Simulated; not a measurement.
Method: DFT PBE, scalar-relativistic, plane waves, PAW. Settings: cutoff 420 eV, Γ-centred meshes spaced at most about 0.3 Å⁻¹, and about 0.25 Å⁻¹ or finer for metals (2π included), Gaussian smearing. No spin polarisation.

All energies are static (0 K, no zero-point motion).

Task: Which of these relaxed structures of TiBeF₄ is the lowest in energy?
1.

```cif
data_structure
_symmetry_space_group_name_H-M 'P1'
_symmetry_Int_Tables_number 1
_cell_length_a 5.1055
_cell_length_b 5.2108
_cell_length_c 5.3139
_cell_angle_alpha 96.582
_cell_angle_beta 96.256
_cell_angle_gamma 99.371
_cell_volume 137.38
loop_
_atom_site_label
_atom_site_type_symbol
_atom_site_symmetry_multiplicity
_atom_site_Wyckoff_symbol
_atom_site_fract_x
_atom_site_fract_y
_atom_site_fract_z
_atom_site_occupancy
Ti1 Ti 1 a 0.00294 0.00550 0.04460 1
Ti2 Ti 1 a 0.00307 0.00674 0.48339 1
Be1 Be 1 a 0.44315 0.60731 0.68559 1
Be2 Be 1 a 0.60536 0.45885 0.18752 1
F1 F 1 a 0.24564 0.79972 0.74009 1
F2 F 1 a 0.17313 0.77600 0.24946 1
F3 F 1 a 0.78578 0.14021 0.75467 1
F4 F 1 a 0.81430 0.28085 0.25237 1
F5 F 1 a 0.65841 0.63786 0.95048 1
F6 F 1 a 0.63811 0.66413 0.45530 1
F7 F 1 a 0.33313 0.29388 0.09795 1
F8 F 1 a 0.29698 0.32895 0.59858 1
```

2.

```cif
data_structure
_symmetry_space_group_name_H-M 'P-3m1'
_symmetry_Int_Tables_number 164
_cell_length_a 2.7154
_cell_length_b 2.7154
_cell_length_c 11.2722
_cell_angle_alpha 90.000
_cell_angle_beta 90.000
_cell_angle_gamma 120.000
_cell_volume 71.98
loop_
_atom_site_label
_atom_site_type_symbol
_atom_site_symmetry_multiplicity
_atom_site_Wyckoff_symbol
_atom_site_fract_x
_atom_site_fract_y
_atom_site_fract_z
_atom_site_occupancy
Ti1 Ti 1 b 0.00000 0.00000 0.50000 1
Be1 Be 1 a 0.00000 0.00000 0.00000 1
F1 F 2 d 0.66667 0.33333 0.92182 1
F2 F 2 d 0.66667 0.33333 0.37745 1
```

3.

```cif
data_structure
_symmetry_space_group_name_H-M 'Cmmm'
_symmetry_Int_Tables_number 65
_cell_length_a 6.6013
_cell_length_b 6.8813
_cell_length_c 2.6071
_cell_angle_alpha 90.000
_cell_angle_beta 90.000
_cell_angle_gamma 90.000
_cell_volume 118.43
loop_
_atom_site_label
_atom_site_type_symbol
_atom_site_symmetry_multiplicity
_atom_site_Wyckoff_symbol
_atom_site_fract_x
_atom_site_fract_y
_atom_site_fract_z
_atom_site_occupancy
Ti1 Ti 2 a 0.00000 0.00000 0.00000 1
Be1 Be 2 c 0.50000 0.00000 0.50000 1
F1 F 4 j 0.50000 0.25954 0.50000 1
F2 F 4 g 0.32194 0.00000 0.00000 1
```

Result: 1. The next of these, cell 3, lies 77 meV/atom higher. Forms: cell 1 P1; cell 3 Cmmm; cell 2 P-3m1. Counting F atoms around Be and Ti (those within 1.25 times the shortest such distance or 1.15 times the sum of covalent radii; a plus sign parts nearer from farther groups; a slash parts the counts of unlike sites): cell 1 has Ti 4+2/6, Be 4; cell 3 has Ti 6, Be 6; cell 2 has Ti 6, Be 6. Origin: cell 1, invented, then shaken at random and relaxed again; cell 2 and cell 3, invented.

Weakly bound directions are ill-defined at this level, which has no dispersion term (P-3m1), and this can change margins and order among such cells. In such compounds of Ti a zero gap at this level may well be an artefact, since no Hubbard U is applied. A magnetic state wasn't ruled out in cells without spin, among them P-3m1. Cells relaxed within their symmetry can be saddle points. Some candidate types were left out of the draw beforehand, so a known form may be missing.
